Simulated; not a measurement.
Computed with DFT PBE, scalar-relativistic, plane waves, PAW. All cells share a 420 eV cutoff and Γ-centred k meshes spaced at most about 0.3 Å⁻¹ (2π included). No spin polarisation in the final relaxations.

All energies are static (0 K, no zero-point motion).

Compare these two cells of HfZr2Se6, each relaxed at this level.

A.

```yaml
crystal:
  lattice:
    - [3.78972, 0.00000, 0.00000]
    - [-1.89486, 3.28199, 0.00000]
    - [0.00000, 0.00000, 20.81599]
  atoms:
    - { symbol: Zr, position: [0.00000, 0.00000, 0.83443] }
    - { symbol: Zr, position: [0.00000, 0.00000, 0.16557] }
    - { symbol: Hf, position: [0.00000, 0.00000, 0.50000] }
    - { symbol: Se, position: [0.33333, 0.66667, 0.91067] }
    - { symbol: Se, position: [0.33333, 0.66667, 0.24180] }
    - { symbol: Se, position: [0.33333, 0.66667, 0.57535] }
    - { symbol: Se, position: [0.66667, 0.33333, 0.08933] }
    - { symbol: Se, position: [0.66667, 0.33333, 0.42465] }
    - { symbol: Se, position: [0.66667, 0.33333, 0.75820] }
```

B.

```yaml
crystal:
  lattice:
    - [6.56357, 0.00000, 0.00000]
    - [-3.28178, 5.68421, 0.00000]
    - [0.00000, 0.00000, 6.94119]
  atoms:
    - { symbol: Zr, position: [0.33333, 0.66667, 0.00000] }
    - { symbol: Zr, position: [0.66667, 0.33333, 0.00000] }
    - { symbol: Hf, position: [0.00000, 0.00000, 0.00000] }
    - { symbol: Se, position: [0.33114, 0.00000, 0.22779] }
    - { symbol: Se, position: [0.00000, 0.33114, 0.22779] }
    - { symbol: Se, position: [0.66886, 0.66886, 0.22779] }
    - { symbol: Se, position: [0.66886, 0.00000, 0.77221] }
    - { symbol: Se, position: [0.33114, 0.33114, 0.77221] }
    - { symbol: Se, position: [0.00000, 0.66886, 0.77221] }
```

Task: Which placement of the atoms is lower in energy, and by how much?

Result: They are level within the accuracy (under 1 meV/atom apart). The two share one framework of sites and differ in which element sits where. A has Zr and Hf ordered on cadmium iodide sites, space group P-3m1 (No. 164), 28.8 Å³/atom and a gap of 0.42 eV on its mesh; B has Zr and Hf ordered on cadmium iodide sites, space group P-31m (No. 162), 28.8 Å³/atom and a gap of 0.45 eV. Counting Se atoms around Hf and Zr (those within 1.25 times the shortest such distance or 1.15 times the sum of covalent radii), A and B both have Hf 6, Zr 6. In A, Zr has 6 Se at 2.70 Å; Hf has 6 Se at 2.69 Å; Se on its first site has 3 Zr at 2.70 Å; 2 more sites not described. In B, Zr is surrounded by 6 Se at 2.71 Å, 3 Zr at 3.79 Å and 3 Hf at 3.79 Å; Hf is surrounded by 6 Se at 2.69 Å and 6 Zr at 3.79 Å; Se is surrounded by 1 Hf at 2.69 Å and 2 Zr at 2.71 Å. Both come from invented guesses.

No dispersion correction is applied, so the spacing and binding between layers, chains or molecules are poorly described (P-3m1, P-31m), and this can change margins and order among such cells. These runs have no spin–orbit coupling, which can matter for Hf. Kohn–Sham gaps at this level usually fall short of measured ones. Cells relaxed within their symmetry can be saddle points.

Time and hardware: of two of the runs behind this (PBE cell relaxation; inputs of 9 atoms), the shorter took 7.9 min of wall time and the longer 9.7 min, on one thread of Intel Xeon at 2.7 GHz. Launch command: `dft run input.yaml --threads 1 --pin off --max-ram 2560MiB --backend cpu --events-out ev --progress --plain --runs-dir out`. The hosts were shared, and the program was a development build.
